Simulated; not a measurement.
InSb at a changed volume: ¹¹⁵In nuclear quadrupole resonance

Cell: a COD entry, relaxed with PBE at fixed cell and then changed (volume scaled by 1.06, ions relaxed).

```yaml
crystal:
  lattice:
    - [5.46207, 0.00000, 0.00000]
    - [0.00000, 5.82403, 0.00000]
    - [0.00000, 0.00000, 3.12307]
  atoms:
    - { symbol: In, position: [0.00000, 0.00000, 0.17479] }
    - { symbol: In, position: [0.50000, 0.50000, 0.82521] }
    - { symbol: Sb, position: [0.50000, 0.00000, 0.72236] }
    - { symbol: Sb, position: [0.00000, 0.50000, 0.27764] }
```

Atom numbers follow the list; atoms alike are taken as one site, whose name carries the number of the first.

Method: Kohn–Sham DFT, PBE, plane waves and PAW, scalar-relativistic, 420 eV cutoff, Γ-centred 9×8×15 k-points, Fermi–Dirac smearing 0.05 eV.

¹¹⁵In: I = 9/2, Q = 772.0 mb (year-2017 value). Static lattice, zero field.

Question: The simulated lines lie at 5.28, 8.43, 13.0, 17.3 MHz. What are |C_Q|, η and |V_zz| at In?

Answer: For I = 9/2 and η = 0 the lines are |C_Q|/24 times 1, 2, 3 and 4; η shifts the lowest up most. Here |C_Q| = 104 MHz, η = 0.16 and |V_zz| = 5.58 × 10²¹ V/m². The calculation gives V_zz negative; the lines don't show the sign. The site has 6 Sb at 2.93–3.22 Å, 2 In at 3.12 Å.

The run finds no gap above 0.1 eV (a metal, or nearly one), so the gradients can move by 10 % or more with the k-mesh. Without spin–orbit coupling (the program notes it for In and Sb) the gradients can shift by some per cent, and by up to a factor of two, as the program warns. At this changed cell the PBE pressure is 8 GPa.

The run behind this (4 atoms in its input) took 83 s of wall time on one thread of Intel Xeon Platinum 8259CL (Skylake/Cascade Lake), with a peak memory of 0.93 GiB. The command was `dft run input.yaml --threads 1 --pin off --max-ram 3072MiB --backend cpu --events-out ev --progress --plain --runs-dir out`. The host was shared, and the program was a development build.
